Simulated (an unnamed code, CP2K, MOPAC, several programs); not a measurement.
Energy against volume for InGa3N4, ordered on the zincblende lattice (Amm2) with 8 atoms a cell, at fixed shape and fractional coordinates, computed by several methods (PBE and r2SCAN, where shown, with plane waves in the unnamed code); the cell shown is that of r2SCAN. With free coordinates or axes held, a curve is too stiff, and on another method's shape its minimum isn't the method's own volume. The symmetry is Amm2 (No. 38, orthorhombic); a = 3.263 Å, b = 6.548 Å, c = 9.279 Å in the conventional setting, 12.39 Å³ an atom. Around Ga lie 4 N at 1.96–2.01 Å; around Ga lie 4 N at 1.92–2.02 Å; around In lie 4 N at 2.09–2.12 Å; around N lie 4 Ga at 2.01–2.02 Å; around N lie 3 Ga at 1.96 Å and 1 In at 2.12 Å; around N lie 2 Ga at 1.92 Å and 2 In at 2.09 Å. No spin polarisation and no zero-point or thermal motion; the cell was built from a prototype and may be hypothetical. Energies count from each curve's lowest point; fits are third-order Birch-Murnaghan.

```xyz
8
Lattice="3.2633 0.0000 0.0000 0.0000 3.2740 4.6394 0.0000 -3.2740 4.6394" Properties=species:S:1:pos:R:3 pbc="T T T"
Ga    0.0000    0.0000   -0.0103
Ga    1.6317   -1.6494    2.3219
Ga    1.6317    1.6494    2.3219
In    0.0000    0.0000    4.6323
N     1.6317    0.0000    1.1627
N     0.0000   -1.7306    3.4132
N     0.0000    1.7306    3.4132
N     1.6317    0.0000    5.9419
```

Task: PBE, on the shape of its own relaxed cell, gives
```tsv
V (Å³/atom)	E (meV/atom)
12.035	25.10
12.419	5.92
12.803	0.00
13.187	5.39
13.571	20.35
```
What equilibrium volume and bulk modulus follow?

Result: V₀ = 12.80 Å³ an atom and B₀ = 157 GPa.

Task: r2SCAN, on the shape of its own relaxed cell, gives
```
V (Å³/atom)  E (meV/atom)
     11.649         27.77
     12.020          6.55
     12.392          0.00
     12.764          5.95
     13.136         22.51
```
What equilibrium volume and bulk modulus follow?

Result: V₀ = 12.39 Å³ an atom and B₀ = 179 GPa.

PBE/SZV (CP2K), on the shape of the cell shown:

| V (Å³/atom) | E (meV/atom) |
| --- | --- |
| 10.905 | 289.25 |
| 11.649 | 119.66 |
| 12.392 | 32.60 |
| 13.136 | 0.00 |
| 13.879 | 9.02 |

The points scatter about a smooth fit, so no fit is quoted.

light PBE (260 eV, its own mesh), on the shape of the cell shown:

| V (Å³/atom) | E (meV/atom) |
| --- | --- |
| 11.401 | 107.24 |
| 11.896 | 59.01 |
| 12.392 | 7.97 |
| 12.888 | 15.30 |
| 13.384 | 0.00 |
| 13.879 | 30.86 |

The points scatter about a smooth fit, as a low cutoff and a light mesh can make them, so no fit is quoted.

PM7 (MOPAC), on the shape of the cell shown, as a cluster of 96 atoms at the zone centre:
```
V (Å³/atom)  E (meV/atom)
     10.905        297.72
     11.649         85.52
     12.392          0.00
     13.136          6.84
     13.879         80.37
```
V₀ = 12.69 Å³ an atom and B₀ = 295 GPa.

Wall time of the runs, where recorded: PBE single point in the unnamed code (11 runs, 8 atoms), 1 to 5.6 s each on 2 threads; r2SCAN single point in the unnamed code (5 runs, 8 atoms), 11 to 14 s each on 2 threads. They ran on Arm Neoverse V2. Each time covers all that its run computed. The hosts were shared with other jobs. The unnamed code was a development build.
